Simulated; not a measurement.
Input

```yaml
crystal:
  lattice:
    - [2.382846456, 0.0, 0.0]
    - [0.0, 2.382846456, 0.0]
    - [0.0, 0.0, 2.382846456]
  atoms:
    - { symbol: Ni, position: [0.0, 0.0, 0.0] }
hamiltonian:
  xc: rpbe
  pseudopotentials:
    kind: paw
    paw:
      Ni: "pseudopotentials/Ni.paw"
basis:
  ecutwfc: 420
  fft_grid_basis: typed
kpoints:
  mp_grid: { grid: [22, 22, 22], shift: [0, 0, 0] }
magnetization:
  spin_polarized: false
scf:
  occupations: { method: fermi_dirac, width: 0.1 }
output:
  stress: true
  write_density: true
  write_potential: true
  elf: true
  volumetric_format: npy
```

Terminal output

```
Engine: dft, aarch64-unknown-linux-gnu
Pseudopotentials: kind: paw
Pseudopotential: Ni, paw, valence charge 18, recommended cutoff 420 eV (normal) 
Functional definition: RPBE
  parameter kappa = 0.804
  parameter beta = 0.06672455060314922
  exchange = rpbe_x(kappa = kappa, mu = beta*pi^2/3)
  correlation = pbe_c(beta = beta)
Crystal: 1 atoms, lattice volume = 13.530 Å³
Basis set: ecut = 420 eV, 251 PW (Γ)
Bands: 13, of which v1, the nominal top of the filled ones, is band 9 counted from 1 (8 counted from 0)
Symmetry: 48 space group operations
Space group: Pm-3m (ITA 221), of the structure as read, at distance tolerance 2.4e-5 Å
k-points: 364 of 10648
Non-local potential: Ni, projectors of the file, l = 0: 3, l = 1: 2, l = 2: 3, l = 3: 1
PAW form: soft (Blöchl's): semilocal exchange-correlation on the pseudo side does not see the compensation charge
PAW frozen core: Ni, regenerated for the run's functional, and the local potential with it (the file was generated under x = pbe(κ = 0.804, μ = 0.2195149727645171), c = pbe(β = 0.06672455060314922))
PAW one-centre angular grid: Ni, 590 points (default); XC on 64 Gauss nodes
Initial density: superposition of atomic densities (neutral atoms: chi_scale 0, normalization atom), corrected by the library's trained network
Initial wavefunctions: pseudopotential atomic-orbital guess
Functional: x = rpbe, c = pbe(β = 0.06672455060314922)
SCF iter   1: F=—  HF=-5844.060703 eV  |F-HF|=—  |Δ(HF+E_count)|=         —  Δρ=9.10e-3  dr2=4.06e-3  ethr=1.77e-3  ⟨swp⟩=5.2  Hψ=23990  notcnv=0
SCF iter   2: F=—  HF=-5844.060243 eV  |F-HF|=—  |Δ(HF+E_count)|=   4.60e-4  Δρ=3.43e-3  dr2=4.65e-4  ethr=2.25e-5  ⟨swp⟩=1.5  Hψ=8902  notcnv=0
SCF iter   3: F=—  HF=-5844.060288 eV  |F-HF|=—  |Δ(HF+E_count)|=   4.46e-5  Δρ=8.06e-4  dr2=3.58e-5  ethr=2.58e-6  ⟨swp⟩=1.1  Hψ=4875  notcnv=0
SCF iter   4: F=—  HF=-5844.060289 eV  |F-HF|=—  |Δ(HF+E_count)|=   1.58e-6  Δρ=8.45e-5  dr2=5.31e-7  ethr=1.99e-7  ⟨swp⟩=1.9  Hψ=6369  notcnv=0
iter 5 did not close the SCF: its close was put off for the readings that it lacked (scf_convergence_deferred on its scf_iter line)
SCF iter   5: F=-5844.060289 eV  HF=-5844.060289 eV  |F-HF|=2.96e-8  |Δ(HF+E_count)|=   7.01e-8  Δρ=1.96e-5  dr2=2.80e-8  ethr=2.95e-9  ⟨swp⟩=2.2  Hψ=6966  notcnv=0
SCF iter   6: F=-5844.060289 eV  HF=-5844.060289 eV  |F-HF|=1.41e-10  |Δ(HF+E_count)|=   4.31e-9  Δρ=1.40e-6  dr2=1.19e-10  ethr=1.56e-10  ⟨swp⟩=5.8  Hψ=26525  notcnv=0
SCF 1 converged in 6 iterations: F = -5844.060289 eV  dr2 = 1.19e-10
SCF converged after 6 iterations
Free energy (F): -5844.060289 eV
Harris-Foulkes:  -5844.060289 eV  (|F-HF|=1.41e-10)
Internal energy: -5843.976452 eV  (E = F + TS)
E sigma→0 (E₀):  -5844.018371 eV
Entropy (-TS):   -0.083838 eV (-83.838 meV/atom)
Fermi energy:    13.744788 eV
--- Per-component energies (eV) ---
  E_band       = -355.329153
  E_kinetic    = 281.214018
  E_local      = -3893.436222  (includes V_loc(G=0)·N_el)
  E_nonlocal   = 639.896326
  E_hartree    = 1627.976804
  E_xc         = -83.205291
  E_vxc        = -107.010122  (∫ρ·V_xc dr)
  E_paw        = -1638.740378  (= ΣΔE_a)
  E_vpaw       = -531.948157  (= ΣTr[D̂ρ^β])
  E_aug_tail   = 0.000529  (compensation charges beyond the density's cutoff)
  E_ewald      = -2777.637892
  E_core_change = -0.044345  (= ΣΔE_core)
  E_smearing   = -0.083838  (= −TS)
  E_closure    = 0.000000  (closes the sum)
  Σ components = -5844.060289   (vs F -5844.060289, Δ=0.00e0)
--- Stress (GPa, compression-positive) ---
       -4.687188       0.000000       0.000000
        0.000000      -4.687188       0.000000
        0.000000       0.000000      -4.687188
  P = ⅓ Tr σ = -4.6872 GPa (-46.872 kbar)
--- Band table (eV; the first three rows and the last of 364) ---
  k-point 0: bands = ["-89.1857", "-49.4105", "-49.4105", "-49.4105", "6.2177", "10.7644", "10.7644", "13.7782", "13.7782", "13.7782", "32.4175", "32.4175", "32.4175"]
  k-point 1: bands = ["-89.1853", "-49.4143", "-49.4102", "-49.4102", "6.2759", "10.7721", "10.7889", "13.7573", "13.7573", "13.7798", "31.4920", "32.4954", "32.4954"]
  k-point 2: bands = ["-89.1841", "-49.4253", "-49.4093", "-49.4093", "6.4490", "10.7948", "10.8614", "13.6969", "13.6969", "13.7847", "29.7606", "32.7268", "32.7268"]
  k-point 363: bands = ["-89.1266", "-49.5571", "-49.5571", "-49.5571", "11.0993", "11.0993", "11.0993", "14.4736", "14.4736", "24.9822", "24.9822", "24.9822", "27.2812"]
```

Timing: the RPBE equation of state behind this took 2.8 s of wall time on 2 threads (processor not recorded). The program was a development build.
